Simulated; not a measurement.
Rb3Sr3Pb2: competing structures

Level of theory: DFT PBE, scalar-relativistic, plane waves, PAW. Settings: cutoff 420 eV, Γ-centred meshes spaced at most about 0.3 Å⁻¹, and about 0.25 Å⁻¹ or finer for metals (2π included), Gaussian smearing. No spin polarisation.

Energies over the elements count from the elements' standard structures at the same level, with no fitted energy shifts.

These are static total energies at zero pressure. Larger cells and other orderings weren't all tried, so the list isn't exhaustive. The k mesh leaves some 4 meV/atom of noise in the energy of each metallic cell. Spin–orbit coupling, which can matter for Pb, is left out.

Invented guesses were relaxed alike, and ends that match in structure were merged. ΔE counts from the first row. Coordination counts all near atoms (those within 1.25 times the shortest distance at each site; a plus sign parts nearer from farther groups; a slash parts the counts of unlike sites).

```
#            reached from  type and space group  atoms  Å³/atom                       coordination  ΔE (meV/atom)  gap on mesh (eV)
1             random cell       P-62m (No. 189)      8     53.0             Rb 6+4, Sr 2+2, Pb 4+3              0              0.00
2  Mn3Fe3Ge2 type (P-6m2)       P-6m2 (No. 187)      8     45.7                Rb 12, Sr 12, Pb 12             14              0.00
3  Ti3In3Rh2 type (P-62m)       P-62m (No. 189)      8     56.9                  Rb 14, Sr 2, Pb 3             39              0.00
4   Pr2Tl3In3 type (Pmmm)         Pmmm (No. 47)      8     45.8    Rb 12/4+8/8+4, Sr 12/8+4, Pb 12             40              0.00
5    Y2In3Sn3 type (Pmmm)         Pmmm (No. 47)      8     47.3  Rb 12/4+8, Sr 4+8/8+4/12+2, Pb 13             43              0.00
6  Nb2Al3Ga3 type (P-4m2)       P-4m2 (No. 115)      8     46.5               Rb 12, Sr 12, Pb 8+4             51              0.00
```

The lowest: Space group P-62m (No. 189), hexagonal, a = 7.822 Å, c = 7.994 Å. Rb is surrounded by 2 Pb at 3.81 Å, 4 Rb at 3.98 Å and 2 Sr at 4.42 Å; around Sr lie 2 Pb at 3.45 Å, 2 Sr at 4.26 Å and 2 Rb at 4.42 Å; Pb has 1 Pb at 3.14 Å, 3 Sr at 3.45 Å and 3 Rb at 3.81 Å. Its energy over the elements is −0.08 eV/atom. A negative formation energy is needed for stability but isn't enough: competing phases decide. An observed structure of this formula, if there is one, may be missing.

```cif
data_structure
_symmetry_space_group_name_H-M 'P 1'
_symmetry_Int_Tables_number 1
_cell_length_a 7.8223
_cell_length_b 7.8223
_cell_length_c 7.9939
_cell_angle_alpha 90.000
_cell_angle_beta 90.000
_cell_angle_gamma 120.000
_cell_volume 423.60
loop_
_atom_site_label
_atom_site_type_symbol
_atom_site_fract_x
_atom_site_fract_y
_atom_site_fract_z
_atom_site_occupancy
Rb1 Rb 0.44387 0.00000 0.50000 1
Rb2 Rb 0.00000 0.44387 0.50000 1
Rb3 Rb 0.55613 0.55613 0.50000 1
Sr1 Sr 0.68575 0.00000 0.00000 1
Sr2 Sr 0.00000 0.68575 0.00000 1
Sr3 Sr 0.31425 0.31425 0.00000 1
Pb1 Pb 0.00000 0.00000 0.69666 1
Pb2 Pb 0.00000 0.00000 0.30334 1
```

The second: Space group P-6m2 (No. 187), hexagonal, a = 8.187 Å, c = 6.296 Å. Rb has 2 Rb at 3.79 Å, 2 Pb at 3.83 Å, 4 Sr at 4.04 Å, 2 Pb at 4.10 Å and 2 Rb at 4.39 Å; Sr is surrounded by 2 Sr at 3.79 Å, 2 Pb at 3.84 Å, 4 Rb at 4.04 Å, 2 Pb at 4.10 Å and 2 Sr at 4.39 Å; around Pb on its first site lie 6 Sr at 3.84 Å and 6 Rb at 4.10 Å; Pb on its second site has 6 Rb at 3.83 Å and 6 Sr at 4.10 Å. Counting all near atoms, the first has Rb 6+4, Sr 2+2, Pb 4+3 and the second has Rb 12, Sr 12, Pb 12. Cells relaxed within their symmetry can be saddle points.

```yaml
crystal:
  lattice:
    - [8.18730, 0.00000, 0.00000]
    - [-4.09365, 7.09041, 0.00000]
    - [0.00000, 0.00000, 6.29586]
  atoms:
    - { symbol: Rb, position: [0.97547, 0.48773, 0.50000] }
    - { symbol: Rb, position: [0.51227, 0.48773, 0.50000] }
    - { symbol: Rb, position: [0.51227, 0.02453, 0.50000] }
    - { symbol: Sr, position: [0.69102, 0.84551, 0.00000] }
    - { symbol: Sr, position: [0.15449, 0.84551, 0.00000] }
    - { symbol: Sr, position: [0.15449, 0.30898, 0.00000] }
    - { symbol: Pb, position: [0.00000, 0.00000, 0.50000] }
    - { symbol: Pb, position: [0.66667, 0.33333, 0.00000] }
```

Some candidate types were left out of the draw beforehand, so a known form may be missing.
